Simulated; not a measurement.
SiS2 in the CdI2-type structure, relaxed with r2SCAN+rVV10. It is trigonal, P-3m1 (No. 164); a = 3.281 Å, c = 5.893 Å in the conventional setting, 18.31 Å³ an atom. Si is surrounded by 6 S at 2.31 Å; S is surrounded by 3 Si at 2.31 Å.

The axes x, y and z are those of this cell:
```xyz
3
Lattice="3.2811 0.0000 0.0000 -1.6406 2.8415 0.0000 0.0000 0.0000 5.8925" Properties=species:S:1:pos:R:3 pbc="T T T"
Si    0.0000    0.0000    0.0000
S     0.0000    1.8944    1.3134
S     1.6406    0.9472    4.5792
```

Unstrained: With PBE the valence top lies at k = (0, 0.146, -0.073) and the conduction bottom at k = (0, 0.484, 0.206), 1.371 eV higher; the smallest vertical gap, at M, is 1.962 eV. The r2SCAN gap is indirect, 1.728 eV (k = (0, 0.146, -0.073) to k = (0, 0.484, 0.206)), below the direct gap of 2.336 eV at M. HSE06 gives an indirect gap of 2.225 eV, from k = (0, 0.146, -0.073) to k = (0, 0.484, 0.206); the least direct gap is 2.855 eV at M. Meshes: PBE 12×12×4, r2SCAN 12×12×4, HSE06 6×6×4. Strains are changes of length per length, and xy shears are angles. After each strain the atoms were relaxed again with r2SCAN+rVV10 within the symmetry that the strain leaves, so tilts or polar shifts that break it weren't tested; points keep the names that they have in the unstrained zone. Simulation only: spin-unpolarised, and no claim that this is the phase found in nature.

Q: Apply epitaxial +1.0 % in the xy plane, free normal strain -0.50 %. How far does the gap move, against the unstrained cell?

A: PBE: the gap goes from 1.371 to 1.356 eV (-0.015 eV); the edges go from (0, 0.146, -0.073) → (0, 0.484, 0.206) to Γ–K (0.33) → (0, 0.484, 0.188). r2SCAN: the gap goes from 1.728 to 1.704 eV (-0.024 eV); the edges go from (0, 0.146, -0.073) → (0, 0.484, 0.206) to Γ → (0, 0.484, 0.188).

Q: Estimate what uniaxial +4.0 % along x, other directions held does to the gap.

A: PBE: the gap goes from 1.371 to 0.946 eV (-0.425 eV); the M points, equivalent before, split by 397 meV, and the conduction bottom lies at those like (0, 1/2, 0); the edges go from (0, 0.146, -0.073) → (0, 0.484, 0.206) to Γ–K (0.28) → M. r2SCAN: the gap goes from 1.728 to 1.266 eV (-0.462 eV); the M points, equivalent before, split by 416 meV, and the conduction bottom lies at those like (0, 1/2, 0); the edges go from (0, 0.146, -0.073) → (0, 0.484, 0.206) to Γ–K (0.28) → M. HSE06: the gap goes from 2.225 to 1.843 eV (-0.382 eV); the M points, equivalent before, split by 421 meV, and the conduction bottom lies at those like (0, 1/2, 0); the edges go from (0, 0.146, -0.073) → (0, 0.484, 0.206) to Γ–K (0.28) → M.

Q: Apply isotropic +1.5 % on every length. How far does the gap move, against the unstrained cell?

A: PBE: the gap goes from 1.371 to 1.393 eV (+0.022 eV); the edges go from (0, 0.146, -0.073) → (0, 0.484, 0.206) to Γ–K (0.38) → (0, 0.490, 0.156). r2SCAN: the gap goes from 1.728 to 1.740 eV (+0.012 eV); the edges go from (0, 0.146, -0.073) → (0, 0.484, 0.206) to Γ–K (0.38) → (0, 0.490, 0.156).

Q: Apply xy shear, engineering strain (angle) -1.0 %. How far does the gap move, against the unstrained cell?

A: PBE: the gap goes from 1.371 to 1.286 eV (-0.085 eV); the edges go from (0, 0.146, -0.073) → (0, 0.484, 0.206) to (0.146, -0.146, -0.070) → (-0.487, 0, 0.185). r2SCAN: the gap goes from 1.728 to 1.638 eV (-0.090 eV); the edges go from (0, 0.146, -0.073) → (0, 0.484, 0.206) to (0.146, -0.146, -0.070) → (-0.487, 0, 0.185). HSE06: the gap goes from 2.225 to 2.134 eV (-0.091 eV); the edges go from (0, 0.146, -0.073) → (0, 0.484, 0.206) to (0.146, -0.146, -0.070) → (-0.487, 0, 0.185).

Q: Apply isotropic +1.0 % on every length. How far does the gap move, against the unstrained cell?

A: PBE: the gap goes from 1.371 to 1.404 eV (+0.033 eV); the edges go from (0, 0.146, -0.073) → (0, 0.484, 0.206) to (0, 0.151, -0.073) → (0, 0.487, 0.177). r2SCAN: the gap goes from 1.728 to 1.758 eV (+0.030 eV); the edges go from (0, 0.146, -0.073) → (0, 0.484, 0.206) to (0, 0.151, -0.073) → (0, 0.487, 0.177). HSE06: the gap goes from 2.225 to 2.255 eV (+0.030 eV); the edges go from (0, 0.146, -0.073) → (0, 0.484, 0.206) to (0, 0.151, -0.073) → (0, 0.487, 0.177).

Where an edge lies off the special points, it is a point of the mesh or the k point where a search put PBE's edge or least direct gap, reused for the other functionals, whose own edges may lie a little apart.

Coordinates of k points refer to the reciprocal vectors of the primitive cell of the runs.

The meshes of the hybrids are coarse, so their gaps aren't converged to the digits shown.

Wall times with 3 atoms in the input: PBE single point (6 runs), 1 to 3.4 s each; r2SCAN single point (6 runs), 2.3 to 8.4 s each; HSE06 single point (4 runs), 22 to 36 s each. They ran on 4 threads of Arm Neoverse V2. Launch command: `dft run input.yaml --threads 4 --pin off --max-ram 4608MiB --backend cpu --events-out ev --progress --plain --runs-dir out`. Each time covers all that its run computed. The hosts were shared with other jobs. The program was a development build.
